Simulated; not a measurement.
Theory: DFT PBE, scalar-relativistic, plane waves, PAW. All cells share a 420 eV cutoff and Γ-centred k meshes spaced at most about 0.3 Å⁻¹ (about 0.25 or finer for metals, 2π included). No spin polarisation.

These are static total energies at zero pressure.

Compare these two cells of MgZn2Te3, each relaxed at this level.

A.

```yaml
crystal:
  lattice:
    - [-2.05896, 2.05896, 8.84805]
    - [2.05896, -2.05896, 8.84805]
    - [2.05896, 2.05896, -8.84805]
  atoms:
    - { symbol: Mg, position: [0.50000, 0.50000, 0.00000] }
    - { symbol: Zn, position: [0.83283, 0.83283, 0.00000] }
    - { symbol: Zn, position: [0.16717, 0.16717, 0.00000] }
    - { symbol: Te, position: [0.00000, 0.00000, 0.00000] }
    - { symbol: Te, position: [0.66842, 0.66842, 0.00000] }
    - { symbol: Te, position: [0.33158, 0.33158, 0.00000] }
```

B.

```yaml
crystal:
  lattice:
    - [4.14784, 0.00000, 0.00000]
    - [-2.07392, 3.59214, 0.00000]
    - [0.00000, 0.00000, 20.19699]
  atoms:
    - { symbol: Mg, position: [0.00000, 0.00000, 0.16761] }
    - { symbol: Mg, position: [0.00000, 0.00000, 0.83239] }
    - { symbol: Zn, position: [0.00000, 0.00000, 0.50000] }
    - { symbol: Zn, position: [0.00000, 0.00000, 0.00000] }
    - { symbol: Zn, position: [0.00000, 0.00000, 0.33572] }
    - { symbol: Zn, position: [0.00000, 0.00000, 0.66428] }
    - { symbol: Te, position: [0.33333, 0.66667, 0.08058] }
    - { symbol: Te, position: [0.33333, 0.66667, 0.41793] }
    - { symbol: Te, position: [0.33333, 0.66667, 0.74503] }
    - { symbol: Te, position: [0.66667, 0.33333, 0.25497] }
    - { symbol: Te, position: [0.66667, 0.33333, 0.58207] }
    - { symbol: Te, position: [0.66667, 0.33333, 0.91942] }
```

Task: Which form is favoured at zero pressure, and by what margin per atom?

Result: They are level within the accuracy (under 1 meV/atom apart). A has Mg and Zn ordered on rock salt sites, space group I4/mmm (No. 139), 25.0 Å³/atom and no gap on its mesh; B has Mg and Zn ordered on nickel arsenide sites, space group P-3m1 (No. 164), 25.1 Å³/atom and no gap. In A, Mg has 6 Te at 2.91–2.98 Å; Zn has 6 Te at 2.91–2.96 Å; around Te on a site of symmetry 4/mmm lie 4 Mg at 2.91 Å and 2 Zn at 2.96 Å; 1 more site not described. In B, Mg has 6 Te at 2.97 Å and 2 Zn at 3.39–3.40 Å; around Zn on a site of symmetry -3m lie 6 Te at 2.91 Å and 2 Zn at 3.32 Å; around Te on its first site lie 3 Zn at 2.90 Å and 3 Mg at 2.97 Å; 4 more sites not described. Both come from invented guesses.

For metals, differences of a few meV/atom aren't resolved. Spin–orbit coupling, which can matter for Te, is left out. Cells relaxed within their symmetry can be saddle points.
